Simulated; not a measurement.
Level of theory: DFT PBE, scalar-relativistic, plane waves, PAW. Settings: cutoff 420 eV, Γ-centred meshes spaced at most about 0.3 Å⁻¹, and about 0.25 Å⁻¹ or finer for metals (2π included), Gaussian smearing. No spin polarisation.

Temperature and zero-point effects are left out.

Two relaxed structures of CdSeS₃:

A.

```
Cd Se S
1.0
     3.24707    1.87470    3.16545
    -3.24707    1.87470    3.16545
     0.00000   -3.74939    3.16545
Cd Se S
1 1 3
Direct
  0.50000 0.50000 0.50000
  0.00000 0.00000 0.00000
  0.10874 0.50000 0.89126
  0.89126 0.10874 0.50000
  0.50000 0.89126 0.10874
```

B.

```
Cd Se S
1.0
     2.78044    1.60529    4.33659
    -2.78044    1.60529    4.33659
     0.00000   -3.21058    4.33659
Cd Se S
1 1 3
Cartesian
  0.0000 0.0000 6.5049
  0.0000 0.0000 0.0000
  -1.3902 -0.8026 4.3366
  1.3902 -0.8026 4.3366
  0.0000 1.6053 4.3366
```

Question: Which would you expect to be lower, and how large is the difference?

Answer: A is lower, by 198 meV/atom. A has space group R32 (No. 155), 23.1 Å³/atom and no gap on its mesh; B has space group R-3m (No. 166), 23.2 Å³/atom and no gap. Counting S atoms around Cd and Se (those within 1.25 times the shortest such distance or 1.15 times the sum of covalent radii; the shortest distance is added where it is long for a bond), A has Cd 3, Se 6 and B has Cd 6, Se 6 from 2.8 Å. Even the lower one lies +0.26 eV/atom against the reference forms of the elements (uncorrected), so neither is stable at this level. In A, Cd has 3 S at 2.54 Å; Se has 6 S at 2.55 Å; S is surrounded by 1 Cd at 2.54 Å and 2 Se at 2.55 Å. In B, around Cd lie 6 S at 2.70 Å; around Se lie 6 S at 2.78 Å; S is surrounded by 2 Cd at 2.70 Å, 4 S at 2.78 Å and 2 Se at 2.78 Å. Both come from invented guesses. The lowest form computed isn't among them: it has space group Pmm2 (No. 25), 25.5 Å³/atom and lies 279 meV/atom below the best shown.

The zero gap of R32, R-3m may come from the functional, which often closes small gaps. Cells relaxed within their symmetry can be saddle points. Some types were kept out of the candidates beforehand, so the set may lack a known form.
